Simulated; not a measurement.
Below is a relaxed structure of TlSe₂. The cell was found from a structure generator's guess, not taken from experiment.

Theory: DFT PBE, scalar-relativistic, plane waves, PAW. Cutoff 420 eV, Γ-centred mesh, Gaussian smearing, no spin polarisation.

Only a and b repeat, and vacuum parts the sheet from its images along c.

```xyz
3
Lattice="3.8452 0.0000 0.0000 -1.9226 3.3300 0.0000 0.0000 0.0000 30.3448" Properties=species:S:1:pos:R:3 pbc="T T F"
Tl    0.0000    0.0000    9.0000
Se    0.0000    2.2200   10.7571
Se    1.9226    1.1100    7.2429
```

Energies over the elements count from the elements' standard structures at the same level, with no fitted energy shifts.

Question: What layer group does it have?

Answer: p-3m1 (No. 72). In-plane cell: a = 3.845 Å, b = 3.845 Å, γ = 120.0°, thickness 3.51 Å between the outermost nuclei. Tl at height 1.76 Å has 6 Se at 2.83 Å; Se at height 3.51 Å has 3 Tl at 2.83 Å.

Question: What is its formation energy per atom?

Answer: +0.21 eV/atom. The separate elements lie lower, so it is unstable against them.

Question: Is it a metal?

Answer: Yes, bands cross the Fermi level on the 12×12×1 mesh.

The last run used a 12×12×1 mesh for its 3-atom cell and Gaussian smearing of 0.10 eV. Spin–orbit coupling, which can matter for Tl, is left out. An odd number of electrons in the primitive cell allows no gap without spin; a larger cell or a magnetic state could open one. The cell is a metal run without spin; a magnetic state may lie lower. The reference form of Se is held partly by dispersion forces, which this level lacks. Symmetry constrained the relaxation, so the result can be a saddle point.

Wall time of the runs with 3 atoms in the input, where recorded: PBE single point, 2.9 s; PBE cell relaxation (2 runs), 17 to 31 s each. They ran on one thread of AMD EPYC 9R45 (Zen 5). Launch command: `dft run input.yaml --threads 1 --pin off --max-ram 2048MiB --backend cpu --events-out ev --progress --plain --runs-dir out`. This isn't a like-for-like benchmark. The hosts were shared with other jobs. The program was a development build.
